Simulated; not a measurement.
Structure: an ordered 8-atom cell of La3YN4 on the wurtzite lattice (Cm), at its r2SCAN minimum. Y has 4 N at 2.29–2.37 Å; La has 4 N at 2.42–2.54 Å; N has 1 Y at 2.29 Å and 3 La at 2.42–2.43 Å; N has 1 Y at 2.30 Å and 3 La at 2.43–2.54 Å; La has 4 N at 2.42–2.53 Å; La has 4 N at 2.41–2.50 Å; N has 4 La at 2.41–2.42 Å; N has 2 Y at 2.37 Å and 2 La at 2.50–2.53 Å.

Space group Cm (No. 8). a = 13.293 Å, b = 4.113 Å, c = 7.170 Å, α = 90.00°, β = 122.43°, γ = 90.00°
```tsv
atom	site	symmetry	x	y	z
Y	2a	m	0.0122	0.0000	0.6734
La	2a	m	0.2723	0.0000	0.6064
N	2a	m	0.8078	0.0000	0.4721
N	2a	m	0.0462	0.0000	0.3909
La	2a	m	0.0147	0.5000	0.1867
La	2a	m	0.7603	0.0000	0.0943
N	2a	m	0.2991	0.0000	0.9684
N	2a	m	0.0373	0.5000	0.8578
```

3 runs of the program on this cell differ in the functional (and in the settings that go with it). Levels are in eV from each run's valence top; v1 is the last filled band, c1 the first empty one.

Run A, mean stress 0.0 GPa (compression positive):
```tsv
point	v5	v3	v1	c1	c2	c3
Γ	-1.02	-0.70	-0.24	1.88	3.12	3.33
C	-0.95	-0.60	-0.02	2.22	2.44	3.18
Y₂	-1.38	-0.60	-0.21	2.31	2.84	3.05
```

Run B, mean stress -1.0 GPa (compression positive):
```tsv
point	v5	v3	v1	c1	c2	c3
Γ	-1.02	-0.71	-0.26	2.58	4.01	4.25
C	-0.93	-0.60	-0.03	2.93	3.17	4.08
Y₂	-1.45	-0.60	-0.20	3.04	3.73	4.04
```

Run C, mean stress -0.9 GPa (compression positive):
```tsv
point	v5	v3	v1	c1	c2	c3
Γ	-1.03	-0.71	-0.27	3.26	4.74	4.99
C	-0.93	-0.61	-0.03	3.64	3.90	4.81
Y₂	-1.47	-0.60	-0.20	3.76	4.45	4.75
```

Problem. Match the runs to r2SCAN, HSE06, PBE0.

Solution. A is r2SCAN, B is HSE06, C is PBE0. In order of the gap: r2SCAN 1.88, HSE06 2.58, PBE0 3.26 eV. The stress vanishes for r2SCAN, which relaxed the cell.

These are computed values for a spin-unpolarised cell that may be hypothetical; none is a measurement.

The runs are scalar-relativistic, without spin-orbit coupling.

The program warns that its thresholds are loose for a hybrid's stress.

Wall-clock times with 8 atoms in the input: PBE band structure, 15 s; r2SCAN single point, 24 s; PBE relaxation, 1.8 min; r2SCAN relaxation, 2.1 min; PBE0 single point, 4.9 min; HSE06 single point, 5.1 min. They ran on 4 threads of Arm Neoverse V2. Launch command: `dft run input.yaml --threads 4 --pin off --max-ram 6451MiB --backend cpu --events-out ev --progress --plain --runs-dir out`. This isn't a like-for-like benchmark. The hosts were shared with other jobs. The program was a development build.
